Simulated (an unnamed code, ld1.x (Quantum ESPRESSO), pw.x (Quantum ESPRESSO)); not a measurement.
# From atom to crystal: TM potential for radium

| Item | Value |
| --- | --- |
| Element | Ra |
| Generator | ld1.x (Quantum ESPRESSO) 7.5 |
| Type | norm-conserving Troullier–Martins (Kleinman–Bylander form) |
| Functional | PBE |
| Relativity | scalar-relativistic |
| Frozen core | [Rn] |
| Valence charge | 2 |
| Reference configuration | 6d0 7s2 7p0 |
| Partial waves | 7p (bound, empty): rc 4.00 bohr; 6d (bound, empty): rc 3.25 bohr; 7s (bound): rc 4.20 bohr |
| Local potential | the s channel |
| Core correction | none |

Atomic tests: cutoffs needed: 6 Ry and 6 Ry (the cutoffs (Ry, on a coarse ladder) from which the occupation-weighted sum of valence levels, in a spherical-Bessel basis at the reference potential, stays within 10 and 1 mRy of its value at 400 Ry); ghost test: no extra level below or beside the all-electron valence levels (p, d, s, f tested) (spherical-Bessel basis up to 400 Ry, 20 bohr box); largest excitation error: +220 meV (all-electron minus pseudo) for 6d0 7s0 7p1, out of 7 test configurations.

Crystal test: bcc Ra in pw.x 7.5, no spin, 9³ k-points, Fermi–Dirac smearing 0.01 Ry, cutoffs 35/140 Ry. The reference is all-electron LAPW (unnamed code) with the same functional, mesh and smearing; V0 and B0 come from Birch–Murnaghan fits to the pressures at five volumes. Errors are pseudo minus all-electron; Δ is the rms difference of the E(V) curves that follow from these fits, minima aligned, over ±6 % about the mean V0. Mesh and smearing are coarse, so the numbers serve the comparison and aren't converged zero-temperature values; the lattice is a test structure that the element need not adopt.

All-electron: a0 = 5.221 Å (V0 = 71.15 Å³/atom), B0 = 7.5 GPa.

Task: How far does the potential miss the all-electron equation of state?

Result: mean pressure error (GPa): -0.09; a0 (Å): 5.212; a0 error (%): -0.17; B0 error (%): -13.8; Δ (meV/atom): 0.7. This is a poor potential for the solid.

```json
{"V (Å³/atom)": "64.820", "P all-electron (GPa)": "0.81", "P pseudo (GPa)": "0.64"}
{"V (Å³/atom)": "66.526", "P all-electron (GPa)": "0.56", "P pseudo (GPa)": "0.44"}
{"V (Å³/atom)": "68.232", "P all-electron (GPa)": "0.34", "P pseudo (GPa)": "0.25"}
{"V (Å³/atom)": "69.938", "P all-electron (GPa)": "0.13", "P pseudo (GPa)": "0.08"}
{"V (Å³/atom)": "71.644", "P all-electron (GPa)": "-0.05", "P pseudo (GPa)": "-0.08"}
```

Task: At the middle volume, how do free energy and pressure move when the wave cutoff is lowered (ecutrho kept at four times it)?

Result:

| cutoff (Ry) | shift of F (meV/atom) | shift of P (GPa) |
| --- | --- | --- |
| 16 | +1.2 | -0.01 |
| 21 | +0.4 | +0.00 |
| 28 | +0.1 | +0.00 |

The run at the middle volume (35 k-points, 13 iterations) took about 6.6 s on one core of a shared host (Neoverse-V1, 32 threads, 247 GiB, load 27).
